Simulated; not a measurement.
Input and steps of a relaxation of cell and atoms on BaTi2PbO6 on the sites of tetragonal BaTiO3 (relaxed group Pmm2) (a plane-wave code, PBE). The starting cell was estimated from covalent radii.

```yaml
crystal:
  lattice:
    - [3.6149208, 0.0, 0.0]
    - [0.0, 7.22984161, 0.0]
    - [0.0, 0.0, 3.71663281]
  atoms:
    - { symbol: Ba, position: [0.5, 0.0, 0.41745854] }
    - { symbol: Ti, position: [0.0, 0.75, 0.8999573] }
    - { symbol: O, position: [0.5, 0.75, 0.93577946] }
    - { symbol: O, position: [0.0, 0.0, 0.93577946] }
    - { symbol: O, position: [0.0, 0.75, 0.45102825] }
    - { symbol: Pb, position: [0.5, 0.5, 0.41745854] }
    - { symbol: Ti, position: [0.0, 0.25, 0.8999573] }
    - { symbol: O, position: [0.5, 0.25, 0.93577946] }
    - { symbol: O, position: [0.0, 0.5, 0.93577946] }
    - { symbol: O, position: [0.0, 0.25, 0.45102825] }
kpoints:
  mp_grid: { grid: [6, 4, 6] }
hamiltonian:
  xc: pbe
scf:
  occupations: { method: fermi_dirac, width: 0.02 }
relax:
  f_tol: 0.005
  cell: {}
```

Of the 41 recorded frames of the trajectory, 15 are shown, each with positions in Å and forces in eV/Å. The last, and any step after a large change of cell, is solved on a basis re-selected at its cell; pressure is positive in compression.

Step 1: energy 0.0 meV/atom from step 1, largest force component 4.498 eV/Å, pressure +87.48 GPa
```xyz
10
Lattice="3.6149 0.0000 0.0000 0.0000 7.2298 0.0000 0.0000 0.0000 3.7166" Properties=species:S:1:pos:R:3:forces:R:3 pbc="T T T"
Ba    1.8075    0.0000    1.5515    0.0000    0.0000    0.2417
Ti    0.0000    5.4224    3.3448    0.0000   -0.5513    3.1998
O     1.8075    5.4224    3.4779    0.0000   -0.1963    0.6403
O     0.0000    0.0000    3.4779    0.0000    0.0000    0.4395
O     0.0000    5.4224    1.6763    0.0000   -0.2672   -4.4983
Pb    1.8075    3.6149    1.5515    0.0000    0.0000   -0.1870
Ti    0.0000    1.8075    3.3448    0.0000    0.5513    3.1998
O     1.8075    1.8075    3.4779    0.0000    0.1963    0.6403
O     0.0000    3.6149    3.4779    0.0000    0.0000    0.8222
O     0.0000    1.8075    1.6763    0.0000    0.2672   -4.4983
```

Step 2: energy -522.9 meV/atom from step 1, largest force component 1.807 eV/Å, pressure +28.93 GPa
```xyz
10
Lattice="3.7952 0.0000 0.0000 0.0000 7.5898 0.0000 0.0000 0.0000 3.9008" Properties=species:S:1:pos:R:3:forces:R:3 pbc="T T T"
Ba    1.8976    0.0000    1.6320    0.0000    0.0000    0.0473
Ti    0.0000    5.6858    3.5110    0.0000   -0.3244    1.2858
O     1.8976    5.6843    3.6545    0.0000   -0.0501    0.3035
O     0.0000    0.0000    3.6474    0.0000    0.0000    0.1808
O     0.0000    5.6814    1.7551    0.0000   -0.0791   -1.8073
Pb    1.8976    3.7949    1.6164    0.0000    0.0000   -0.2211
Ti    0.0000    1.9040    3.5110    0.0000    0.3244    1.2858
O     1.8976    1.9055    3.6545    0.0000    0.0501    0.3035
O     0.0000    3.7949    3.6611    0.0000    0.0000    0.4289
O     0.0000    1.9084    1.7551    0.0000    0.0791   -1.8073
```

Step 3: energy -624.3 meV/atom from step 1, largest force component 0.539 eV/Å, pressure +6.81 GPa
```xyz
10
Lattice="3.8997 0.0000 0.0000 0.0000 7.7966 0.0000 0.0000 0.0000 4.0029" Properties=species:S:1:pos:R:3:forces:R:3 pbc="T T T"
Ba    1.9498    0.0000    1.6708    0.0000    0.0000    0.0542
Ti    0.0000    5.8346    3.6077    0.0000   -0.1861    0.3215
O     1.9498    5.8373    3.7630    0.0000   -0.0363    0.1420
O     0.0000    0.0000    3.7455    0.0000    0.0000    0.0513
O     0.0000    5.8291    1.7976    0.0000   -0.0104   -0.5387
Pb    1.9498    3.8983    1.6069    0.0000    0.0000   -0.2014
Ti    0.0000    1.9620    3.6077    0.0000    0.1861    0.3215
O     1.9498    1.9594    3.7630    0.0000    0.0363    0.1420
O     0.0000    3.8983    3.7814    0.0000    0.0000    0.2463
O     0.0000    1.9675    1.7976    0.0000    0.0104   -0.5387
```

Step 4: energy -632.9 meV/atom from step 1, largest force component 0.159 eV/Å, pressure +0.73 GPa
```xyz
10
Lattice="3.9350 0.0000 0.0000 0.0000 7.8654 0.0000 0.0000 0.0000 4.0375" Properties=species:S:1:pos:R:3:forces:R:3 pbc="T T T"
Ba    1.9675    0.0000    1.7059    0.0000    0.0000   -0.0791
Ti    0.0000    5.8817    3.6401    0.0000   -0.0856    0.0108
O     1.9675    5.8852    3.8077    0.0000   -0.0226    0.0799
O     0.0000    0.0000    3.7816    0.0000    0.0000    0.0050
O     0.0000    5.8767    1.8097    0.0000    0.0311   -0.0657
Pb    1.9675    3.9327    1.5527    0.0000    0.0000   -0.1346
Ti    0.0000    1.9837    3.6401    0.0000    0.0856    0.0108
O     1.9675    1.9802    3.8077    0.0000    0.0226    0.0799
O     0.0000    3.9327    3.8379    0.0000    0.0000    0.1586
O     0.0000    1.9887    1.8097    0.0000   -0.0311   -0.0657
```

Step 5: energy -633.5 meV/atom from step 1, largest force component 0.231 eV/Å, pressure -0.17 GPa
```xyz
10
Lattice="3.9425 0.0000 0.0000 0.0000 7.8783 0.0000 0.0000 0.0000 4.0459" Properties=species:S:1:pos:R:3:forces:R:3 pbc="T T T"
Ba    1.9712    0.0000    1.6847    0.0000    0.0000    0.1193
Ti    0.0000    5.8885    3.6551    0.0000    0.0348   -0.2313
O     1.9712    5.8904    3.8288    0.0000   -0.0206    0.0491
O     0.0000    0.0000    3.7872    0.0000    0.0000    0.0349
O     0.0000    5.8890    1.8201    0.0000    0.0295    0.0581
Pb    1.9712    3.9392    1.4986    0.0000    0.0000    0.0281
Ti    0.0000    1.9898    3.6551    0.0000   -0.0348   -0.2313
O     1.9712    1.9880    3.8288    0.0000    0.0206    0.0491
O     0.0000    3.9392    3.8757    0.0000    0.0000    0.0660
O     0.0000    1.9894    1.8201    0.0000   -0.0295    0.0581
```

Step 6: energy -633.7 meV/atom from step 1, largest force component 0.195 eV/Å, pressure -0.27 GPa
```xyz
10
Lattice="3.9420 0.0000 0.0000 0.0000 7.8765 0.0000 0.0000 0.0000 4.0475" Properties=species:S:1:pos:R:3:forces:R:3 pbc="T T T"
Ba    1.9710    0.0000    1.7029    0.0000    0.0000   -0.0295
Ti    0.0000    5.8869    3.6466    0.0000    0.0445   -0.1300
O     1.9710    5.8858    3.8359    0.0000   -0.0026   -0.0245
O     0.0000    0.0000    3.7937    0.0000    0.0000   -0.0352
O     0.0000    5.8928    1.8114    0.0000    0.0040    0.1955
Pb    1.9710    3.9383    1.4972    0.0000    0.0000   -0.0098
Ti    0.0000    1.9896    3.6466    0.0000   -0.0445   -0.1300
O     1.9710    1.9908    3.8359    0.0000    0.0026   -0.0245
O     0.0000    3.9383    3.8839    0.0000    0.0000   -0.0074
O     0.0000    1.9837    1.8114    0.0000   -0.0040    0.1955
```

Step 7: energy -633.7 meV/atom from step 1, largest force component 0.234 eV/Å, pressure +0.20 GPa
```xyz
10
Lattice="3.9389 0.0000 0.0000 0.0000 7.8631 0.0000 0.0000 0.0000 4.0717" Properties=species:S:1:pos:R:3:forces:R:3 pbc="T T T"
Ba    1.9694    0.0000    1.7058    0.0000    0.0000   -0.0277
Ti    0.0000    5.8861    3.6541    0.0000   -0.2336   -0.0215
O     1.9694    5.8670    3.8688    0.0000    0.1291   -0.0149
O     0.0000    0.0000    3.8215    0.0000    0.0000   -0.0091
O     0.0000    5.8834    1.8444    0.0000    0.0999    0.0197
Pb    1.9694    3.9315    1.4530    0.0000    0.0000    0.0959
Ti    0.0000    1.9770    3.6541    0.0000    0.2336   -0.0215
O     1.9694    1.9961    3.8688    0.0000   -0.1291   -0.0149
O     0.0000    3.9315    3.9272    0.0000    0.0000   -0.0257
O     0.0000    1.9797    1.8444    0.0000   -0.0999    0.0197
```

Step 34: energy -698.6 meV/atom from step 1, largest force component 0.014 eV/Å, pressure +0.01 GPa
```xyz
10
Lattice="3.8993 0.0000 0.0000 0.0000 7.7882 0.0000 0.0000 0.0000 4.6050" Properties=species:S:1:pos:R:3:forces:R:3 pbc="T T T"
Ba    1.9497    0.0000    1.7540    0.0000    0.0000    0.0101
Ti    0.0000    5.8443    4.0258    0.0000   -0.0086   -0.0142
O     1.9497    5.8216    4.4437    0.0000    0.0014    0.0076
O     0.0000    0.0000    4.3700    0.0000    0.0000    0.0131
O     0.0000    5.8679    2.2697    0.0000    0.0013   -0.0068
Pb    1.9497    3.8941    1.4057    0.0000    0.0000    0.0058
Ti    0.0000    1.9439    4.0258    0.0000    0.0086   -0.0142
O     1.9497    1.9666    4.4437    0.0000   -0.0014    0.0076
O     0.0000    3.8941    4.5166    0.0000    0.0000   -0.0024
O     0.0000    1.9203    2.2697    0.0000   -0.0013   -0.0068
```

Step 35 (rejected): energy -698.6 meV/atom from step 1, largest force component 0.025 eV/Å, pressure +0.03 GPa
```xyz
10
Lattice="3.8974 0.0000 0.0000 0.0000 7.7840 0.0000 0.0000 0.0000 4.6112" Properties=species:S:1:pos:R:3:forces:R:3 pbc="T T T"
Ba    1.9487    0.0000    1.7571    0.0000    0.0000   -0.0127
Ti    0.0000    5.8410    4.0284    0.0000    0.0046    0.0250
O     1.9487    5.8187    4.4513    0.0000   -0.0033   -0.0089
O     0.0000    0.0000    4.3794    0.0000    0.0000   -0.0147
O     0.0000    5.8658    2.2725    0.0000   -0.0040    0.0032
Pb    1.9487    3.8920    1.4068    0.0000    0.0000   -0.0066
Ti    0.0000    1.9430    4.0284    0.0000   -0.0046    0.0250
O     1.9487    1.9654    4.4513    0.0000    0.0033   -0.0089
O     0.0000    3.8920    4.5219    0.0000    0.0000   -0.0045
O     0.0000    1.9183    2.2725    0.0000    0.0040    0.0032
```

Step 36: energy -698.6 meV/atom from step 1, largest force component 0.002 eV/Å, pressure 0.00 GPa
```xyz
10
Lattice="3.8983 0.0000 0.0000 0.0000 7.7873 0.0000 0.0000 0.0000 4.6078" Properties=species:S:1:pos:R:3:forces:R:3 pbc="T T T"
Ba    1.9492    0.0000    1.7554    0.0000    0.0000    0.0002
Ti    0.0000    5.8432    4.0271    0.0000    0.0010   -0.0008
O     1.9492    5.8207    4.4476    0.0000    0.0010   -0.0010
O     0.0000    0.0000    4.3738    0.0000    0.0000    0.0008
O     0.0000    5.8672    2.2710    0.0000    0.0005    0.0003
Pb    1.9492    3.8936    1.4061    0.0000    0.0000    0.0018
Ti    0.0000    1.9440    4.0271    0.0000   -0.0010   -0.0008
O     1.9492    1.9666    4.4476    0.0000   -0.0010   -0.0010
O     0.0000    3.8936    4.5181    0.0000    0.0000    0.0003
O     0.0000    1.9201    2.2710    0.0000   -0.0005    0.0003
```

Step 37: energy -699.0 meV/atom from step 1, largest force component 0.002 eV/Å, pressure +0.01 GPa
```xyz
10
Lattice="3.8983 0.0000 0.0000 0.0000 7.7873 0.0000 0.0000 0.0000 4.6078" Properties=species:S:1:pos:R:3:forces:R:3 pbc="T T T"
Ba    1.9492    0.0000    1.7554    0.0000    0.0000    0.0002
Ti    0.0000    5.8432    4.0271    0.0000    0.0010   -0.0004
O     1.9492    5.8207    4.4476    0.0000    0.0010   -0.0009
O     0.0000    0.0000    4.3738    0.0000    0.0000    0.0008
O     0.0000    5.8672    2.2710    0.0000    0.0005   -0.0002
Pb    1.9492    3.8936    1.4061    0.0000    0.0000    0.0016
Ti    0.0000    1.9440    4.0271    0.0000   -0.0010   -0.0004
O     1.9492    1.9666    4.4476    0.0000   -0.0010   -0.0009
O     0.0000    3.8936    4.5181    0.0000    0.0000    0.0005
O     0.0000    1.9201    2.2710    0.0000   -0.0005   -0.0002
```

Step 38: energy -698.8 meV/atom from step 1, largest force component 0.007 eV/Å, pressure +0.02 GPa
```xyz
10
Lattice="3.8942 0.0000 0.0000 0.0000 7.7786 0.0000 0.0000 0.0000 4.6346" Properties=species:S:1:pos:R:3:forces:R:3 pbc="T T T"
Ba    1.9471    0.0000    1.7557    0.0000    0.0000    0.0007
Ti    0.0000    5.8378    4.0470    0.0000    0.0007    0.0072
O     1.9471    5.8139    4.4758    0.0000   -0.0004   -0.0012
O     0.0000    0.0000    4.4028    0.0000    0.0000    0.0019
O     0.0000    5.8631    2.2921    0.0000    0.0006   -0.0073
Pb    1.9471    3.8893    1.4056    0.0000    0.0000    0.0003
Ti    0.0000    1.9408    4.0470    0.0000   -0.0007    0.0072
O     1.9471    1.9647    4.4758    0.0000    0.0004   -0.0012
O     0.0000    3.8893    4.5462    0.0000    0.0000   -0.0003
O     0.0000    1.9155    2.2921    0.0000   -0.0006   -0.0073
```

Step 39 (rejected): energy -698.8 meV/atom from step 1, largest force component 0.010 eV/Å, pressure -0.03 GPa
```xyz
10
Lattice="3.8944 0.0000 0.0000 0.0000 7.7786 0.0000 0.0000 0.0000 4.6360" Properties=species:S:1:pos:R:3:forces:R:3 pbc="T T T"
Ba    1.9472    0.0000    1.7559    0.0000    0.0000    0.0012
Ti    0.0000    5.8380    4.0483    0.0000   -0.0009   -0.0092
O     1.9472    5.8139    4.4771    0.0000   -0.0001   -0.0015
O     0.0000    0.0000    4.4048    0.0000    0.0000   -0.0003
O     0.0000    5.8636    2.2927    0.0000   -0.0005    0.0100
Pb    1.9472    3.8893    1.4055    0.0000    0.0000    0.0007
Ti    0.0000    1.9406    4.0483    0.0000    0.0009   -0.0092
O     1.9472    1.9647    4.4771    0.0000    0.0001   -0.0015
O     0.0000    3.8893    4.5476    0.0000    0.0000   -0.0004
O     0.0000    1.9150    2.2927    0.0000    0.0005    0.0100
```

Step 40: energy -698.8 meV/atom from step 1, largest force component 0.001 eV/Å, pressure 0.00 GPa
```xyz
10
Lattice="3.8943 0.0000 0.0000 0.0000 7.7782 0.0000 0.0000 0.0000 4.6353" Properties=species:S:1:pos:R:3:forces:R:3 pbc="T T T"
Ba    1.9471    0.0000    1.7560    0.0000    0.0000    0.0000
Ti    0.0000    5.8376    4.0476    0.0000   -0.0003    0.0014
O     1.9471    5.8136    4.4762    0.0000    0.0002   -0.0002
O     0.0000    0.0000    4.4040    0.0000    0.0000    0.0000
O     0.0000    5.8630    2.2924    0.0000    0.0005   -0.0013
Pb    1.9471    3.8891    1.4055    0.0000    0.0000    0.0007
Ti    0.0000    1.9406    4.0476    0.0000    0.0003    0.0014
O     1.9471    1.9647    4.4762    0.0000   -0.0002   -0.0002
O     0.0000    3.8891    4.5470    0.0000    0.0000   -0.0005
O     0.0000    1.9152    2.2924    0.0000   -0.0005   -0.0013
```

Step 41: energy -699.0 meV/atom from step 1, largest force component 0.002 eV/Å, pressure +0.01 GPa
```xyz
10
Lattice="3.8943 0.0000 0.0000 0.0000 7.7782 0.0000 0.0000 0.0000 4.6353" Properties=species:S:1:pos:R:3:forces:R:3 pbc="T T T"
Ba    1.9471    0.0000    1.7560    0.0000    0.0000    0.0000
Ti    0.0000    5.8376    4.0476    0.0000   -0.0003    0.0016
O     1.9471    5.8136    4.4762    0.0000    0.0002   -0.0002
O     0.0000    0.0000    4.4040    0.0000    0.0000    0.0000
O     0.0000    5.8630    2.2924    0.0000    0.0005   -0.0015
Pb    1.9471    3.8891    1.4055    0.0000    0.0000    0.0006
Ti    0.0000    1.9406    4.0476    0.0000    0.0003    0.0016
O     1.9471    1.9647    4.4762    0.0000   -0.0002   -0.0002
O     0.0000    3.8891    4.5470    0.0000    0.0000   -0.0004
O     0.0000    1.9152    2.2924    0.0000   -0.0005   -0.0015
```

The walk took 35 steps and changed the volume by +44.5 %. The last SCF, on a fresh basis, lies 699 meV an atom below the first. Final cell: space group Pmm2 (No. 25), orthorhombic; conventional cell a = 3.894 Å, b = 7.778 Å, c = 4.635 Å, 14.04 Å³ an atom. Around Ba lie 8 O at 2.74–2.78 Å; around Ti lie 5 O at 1.76–2.01 Å; around O lie 2 Ti at 1.99 Å and 1 Pb at 2.48 Å and 1 Ba at 2.74 Å; around O lie 2 Ti at 1.97 Å and 2 Ba at 2.78 Å; around O lie 1 Ti at 1.76 Å and 2 Ba at 2.78 Å; around Pb lie 4 O at 2.45–2.48 Å; around O lie 2 Ti at 2.01 Å and 2 Pb at 2.45 Å.

Command: `dft run input.yaml --threads 2 --pin off --max-ram 29491MiB --backend cpu --events-out ev --progress --plain --runs-dir out`.

Q: What wall time did it need on 2 threads of AMD EPYC 7R13 Processor (Zen 3) (shared host), and how much host memory at the peak?

A: About 8.2 min, with a peak of 0.75 GiB.

No spin polarisation. The prototype was imposed, so other structures may be more stable.
